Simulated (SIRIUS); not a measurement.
**TePt in SIRIUS: the effect of functional**

The system is TePt.

```
Te Pt
1.0
     0.00000    2.87303    2.87303
     2.87303    0.00000    2.87303
     2.87303    2.87303    0.00000
Te Pt
1 1
Direct
  0.75000 0.75000 0.75000
  0.00000 0.00000 0.00000
```

The cell was built by a generator and needn't be a form met in nature.

Alike in all runs:

| Quantity | Value |
| --- | --- |
| Program | SIRIUS 7.10.0 |
| Task | single point |
| Potentials or basis | PseudoDojo 0.4.1 PBE standard (scalar relativistic) |
| Cutoff | 1152 eV |
| Density cutoff | 4606 eV |
| k mesh | 7 × 7 × 7 |
| Occupations | fermi-dirac, width 0.05 eV |
| Spin | no spin polarisation |

```csv
functional,pressure (GPa)
LDA,12.1
PBEsol,14.5
RPBE,?
revPBE,20.9
BLYP,25.9
PW91,19.4
AM05,14.4
GAM,23.5
WC,15.1
PBEint,15.4
```

What does the run with functional RPBE give?

Pressure 21.5 GPa.

Caveats: the potentials were made for another functional, which shifts forces and pressure.

Runs at the PBE level aren't shown here.

Time and hardware: 10 timed runs behind this (inputs of 2 atoms) took 43 to 67 s of wall time each (median 43 s), on one thread of Arm Neoverse V2. Of these: LDA single point, 43 s; GAM single point, 67 s. The times give a sense of scale, and aren't a controlled comparison. The hosts were shared, so the times are rough.
